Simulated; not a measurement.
## ZrAs: relaxation of cell and atoms with BLYP+D4

The system is ZrAs.

```
CELL_PARAMETERS angstrom
2.94855 0.00000 0.00000
-1.47428 2.55352 0.00000
0.00000 0.00000 5.81008
ATOMIC_POSITIONS crystal
Zr 0.00000 0.00000 0.38863
As 0.00000 0.00000 0.98608
```

The cell was built by a generator and needn't be a form met in nature.

```yaml
Program: an electronic-structure code
Task: relaxation of cell and atoms
Functional: BLYP
Dispersion: D4
Potentials_or_basis: built-in PAW
Cutoff: "420 eV (not typed: the program's choice for these potentials)"
k_mesh: 10 × 10 × 5
Occupations: fermi-dirac, width 0.05 eV
Spin: no spin polarisation
```

```yaml
Relaxed_volume: 22.84 Å³/atom
Relaxed_cell: a = 3.118 Å, b = 3.118 Å, c = 5.425 Å, α = 90.00°, β = 90.00°, γ = 120.00°
Space_group_after_relaxing_to_0.05_Å: P6/mmm (No. 191)
Energy_gained_by_relaxing: 638.9 meV/atom
Ionic_steps: 7
Pressure_after_relaxing: 0.0 GPa
Band_gap_on_the_k_mesh: none (metal or under the smearing width)
```

Step by step:
```csv
step,energy change (eV),largest force (eV/Å),volume (Å³)
1,0.0000,5.1297,43.75
2,-1.0923,0.9208,45.83
3,-1.2715,0.1365,44.85
4,-1.2766,0.0288,45.94
5,-1.2770,0.0351,45.75
6,-1.2771,0.0004,45.69
7,-1.2778,0.0001,45.69
```

Final structure:
```cif
data_structure
_symmetry_space_group_name_H-M 'P 1'
_symmetry_Int_Tables_number 1
_cell_length_a 3.1184
_cell_length_b 3.1184
_cell_length_c 5.4252
_cell_angle_alpha 90.000
_cell_angle_beta 90.000
_cell_angle_gamma 120.000
_cell_volume 45.69
loop_
_atom_site_label
_atom_site_type_symbol
_atom_site_fract_x
_atom_site_fract_y
_atom_site_fract_z
_atom_site_occupancy
Zr1 Zr 0.00000 0.00000 0.43736 1
As1 As 0.00000 0.00000 0.93736 1
```

Levels at points of the mesh, in eV from the Fermi level:
| k point | band 10 | band 11 | band 12 | band 13 | band 14 | band 15 | band 16 | band 17 |
| --- | --- | --- | --- | --- | --- | --- | --- | --- |
| (0.00, 0.00, 0.00) | -12.82 | -3.47 | -3.45 | 1.07 | 1.07 | 1.96 | 3.42 | 3.42 |
| (0.00, -0.50, 0.00) | -10.09 | -4.69 | -2.20 | -1.36 | -0.74 | 1.66 | 2.46 | 3.16 |

Run time: 16 s on 2 threads of Arm Neoverse V2, on a shared host, peak memory 0.37 GiB.

Caveat: the plane-wave basis is chosen anew once the cell has moved, so the energies of steps on either side of that aren't comparable; the PAW data sets come from PBE, with cores solved anew for the run's functional, which leaves a small shift of forces and pressure.
